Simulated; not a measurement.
The elements of this relaxed trial crystal are hidden behind letters.

```
lattice vectors (Å)
  -2.2472    2.2472    4.5968
   2.2472   -2.2472    4.5968
   2.2472    2.2472   -4.5968
fractional positions
X 0.5000 0.0000 0.5000
X 0.0000 0.5000 0.5000
X 0.2413 0.2413 0.0000
X 0.7587 0.7587 0.0000
Z 0.0000 0.0000 0.0000
```

Method: DFT PBE, scalar-relativistic, plane waves, PAW. Cutoff 420 eV, Γ-centred 10×10×10 mesh (5-atom cell), Gaussian smearing of 0.10 eV, no spin polarisation.

| Quantity | Value |
| --- | --- |
| Space group | I4/mmm (No. 139) |
| Conventional cell | a = 4.494 Å, c = 9.194 Å |
| Volume per atom | 18.57 Å³ |
| Density | 13.02 g/cm³ |
| Energy over the elements | −0.70 eV/atom |
| Gap on the 10×10×10 mesh of the 5-atom cell | 0 eV (a metal) |

Energies are uncorrected and count from the elements' standard states at the same level.

Problem. X is a d-block element of period 6 and Z is a p-block element of period 2. Which elements are they?

Solution. X = Hf, Z = N, so the formula is Hf4N. Density times volume gives a mean mass of 13.02 × 18.57/1.6605 = 145.6 u per atom, and this set has 145.6 u. Among the elements that the hints allow, noble gases aside, only these give it. Around Hf on a site of symmetry mmm lie 2 N at 2.25 Å and 12 Hf at 3.16–3.27 Å; around Hf on a site of symmetry 4mm lie 1 N at 2.22 Å and 12 Hf at 3.16–3.27 Å; N has 6 Hf at 2.22–2.25 Å.

These runs have no spin–orbit coupling, which can matter for Hf. The cell is a metal run without spin; a magnetic state may lie lower. A later test with randomly moved atoms came back to the same energy, though modes that don't fit the test's cell weren't probed. Another cell of the same search, in Cmce, lies 37 meV/atom lower, so this cell isn't the stable form at this level.

Time and hardware: 3 of the runs behind this (PBE cell relaxation; inputs of 5 to 10 atoms) took 13 s to 2.1 min of wall time each, on one thread of AMD EPYC 9R45 (Zen 5). Launch command: `dft run input.yaml --threads 1 --pin off --max-ram 2560MiB --backend cpu --events-out ev --progress --plain --runs-dir out`. The hosts were shared with other jobs. The program was a development build.
